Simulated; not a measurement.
## Structures of HgOs₃: which is lowest?

Plane-wave DFT with scalar-relativistic PAW potentials, cutoff 420 eV, Γ-centred meshes chosen by cell and gap, Gaussian smearing with energies taken to zero width. Every cell was relaxed (cell and atoms) in a run of its own, within the symmetry of its start. Functional: PBE.

Relaxed structures (starts from databases or built by putting these elements on another compound's sites):
A. Pm-3m, 4 atoms in the computed cell, a = 3.972 Å; sites (symmetry × multiplicity) Hg m-3m × 1, Os 4/mm.m × 3; start: built
B. P6_3/mmc, 8 atoms in the computed cell, a = 4.515 Å, c = 7.919 Å; sites (symmetry × multiplicity) Hg -6m2 × 2, Os -6m2 × 2 + 3m. × 4; start: built

Problem. Rank them by energy. Could pressure change the order?

Solution.
| structure | group | E − E(lowest) (meV/atom) | V (Å³/atom) | gap on mesh (eV) |
| --- | --- | --- | --- | --- |
| A | Pm-3m | 0.0 | 15.66 | 0.00 |
| B | P6_3/mmc | 595 | 17.48 | 0.00 |

A is lowest, 595 meV/atom under B. The lowest is also the densest of these, so pressure wouldn't bring one of the others in at first order. Other structures may lie lower than all of these, and vibrations aren't counted.

Spin-orbit coupling is left out, which matters for the bands of heavy elements.

Of two timed runs behind this (PBE cell relaxation; inputs of 4 to 8 atoms), the shorter needed 55 s of wall time and the longer 3 min, on one thread of Intel Xeon Platinum 8375C (Ice Lake). Launch command: `dft run input.yaml --threads 1 --pin off --max-ram 2560MiB --backend cpu --events-out ev --progress --plain --runs-dir out`. The hosts were shared, and the program was a development build.
